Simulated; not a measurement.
A trial cell of CaScC₆N₆, before relaxation:

```
CELL_PARAMETERS angstrom
0.00000 5.40200 5.40200
5.40200 0.00000 5.40200
5.40200 5.40200 0.00000
ATOMIC_POSITIONS crystal
Ca 0.50000 0.50000 0.50000
Sc 0.00000 0.00000 0.00000
C 0.81285 0.18715 0.18715
C 0.18715 0.81285 0.18715
C 0.18715 0.18715 0.81285
C 0.18715 0.81285 0.81285
C 0.81285 0.18715 0.81285
C 0.81285 0.81285 0.18715
N 0.70455 0.29545 0.29545
N 0.29545 0.70455 0.29545
N 0.29545 0.29545 0.70455
N 0.29545 0.70455 0.70455
N 0.70455 0.29545 0.70455
N 0.70455 0.70455 0.29545
```

All numbers below come from an electronic-structure code, DFT PBE, scalar-relativistic, plane waves, PAW. Cutoff 420 eV, Gaussian smearing, Γ-centred meshes. Cell and atoms relax first on a coarse mesh and then on a finer one. In between, the cell is made exact in the group found at 0.06 Å. In metals the finer mesh still leaves noise of several meV/atom or more. The steps can't lower the symmetry of their start. No spin polarisation.

A guess keeps its type if space group and coordination stay and the shape of the cell changes little (axis ratios within about 15 %, angles within 6°); the volume may change.

Question: Will the relaxed cell still be of the starting type?

Answer: It keeps its type. The symmetry stays Fm-3m (No. 225). The volume per atom grows by 32.8 %, from 22.5 to 29.9 Å³. The shortest distance stays 1.17 Å (C–N). Counting neighbours within 15 % of an atom's shortest distance, the start has C 1, Ca 6, N 1, Sc 6 and the end C 1, Ca 6, N 1, Sc 6.

Energies over the elements count from the elements' standard structures at the same level (N₂ as a molecule), with no fitted energy shifts.

Question: At what energy does it end?

Answer: +0.18 eV/atom. It can't be a ground state, since the elements alone are lower.

The last run used a 6×6×6 mesh for its 14-atom cell and Gaussian smearing of 0.10 eV. The cell is a metal run without spin, though a test with spin on the coarse mesh kept 0.9 μB a cell, so a magnetic state probably lies lower. The reference form of C is held partly by dispersion forces, which this level lacks. A structure relaxed within its symmetry needn't be a true minimum.

Wall times with 14 atoms in the input, where recorded: PBE single point (3 runs), 6.4 to 33 s each; PBE cell relaxation (2 runs), 45 to 67 s each. They ran on one thread of Intel Xeon Platinum 8488C (Sapphire Rapids). Launch command: `dft run input.yaml --threads 1 --pin off --max-ram 2560MiB --backend cpu --events-out ev --progress --plain --runs-dir out`. This isn't a like-for-like benchmark. The hosts were shared with other jobs. The program was a development build.
